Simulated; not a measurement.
Relaxed sheet of Zr$_{2}$CO$_{2}$ (a trial structure of the M2XT2 hcp type):

```
CELL_PARAMETERS angstrom
3.19535 0.00000 0.00000
-1.59768 2.76726 0.00000
0.00000 0.00000 34.00000
ATOMIC_POSITIONS crystal
Zr 0.33333 0.66667 0.54346
Zr 0.66667 0.33333 0.45654
C 0.00000 0.00000 0.50000
O 0.00000 0.00000 0.57519
O 0.00000 0.00000 0.42481
```

Level of theory: DFT PBE+D3(BJ), scalar-relativistic, plane waves, PAW. Settings: cutoff 420 eV, Γ-centred mesh 12×12×1 on the computed 5-atom cell, Gaussian smearing of 0.02 eV; no spin polarisation. The sheet is isolated along c (Coulomb cut-off).

Atoms relax at each strain; stress is positive in compression. Unstrained: gap 0.56 eV, thickness 5.113 Å.

Problem. How does it respond to strain along x (y held) of -2, +2, +5 %?

Solution.
| strain (%) | ΔE (meV/cell) | σxx (N/m) | σyy (N/m) | gap | thickness (Å) |
| --- | --- | --- | --- | --- | --- |
| -2 | 28.4 | 5.32 | 2.56 | 0.51 eV | 5.135 |
| +2 | 25.4 | -4.50 | -2.51 | 0.41 eV | 5.090 |
| +5 | 137.1 | -8.56 | -5.21 | 0.23 eV | 5.048 |

Gaps are read on the k points sampled, so a band crossing between them can be missed.

Wall times with 5 atoms in the input, where recorded: PBE+D3(BJ) cell relaxation, 22 s; PBE+D3(BJ) relaxation (3 runs), 94 s to 2.6 min each. They ran on one thread (processor not recorded). Each time covers all that its run computed. The program was a development build.
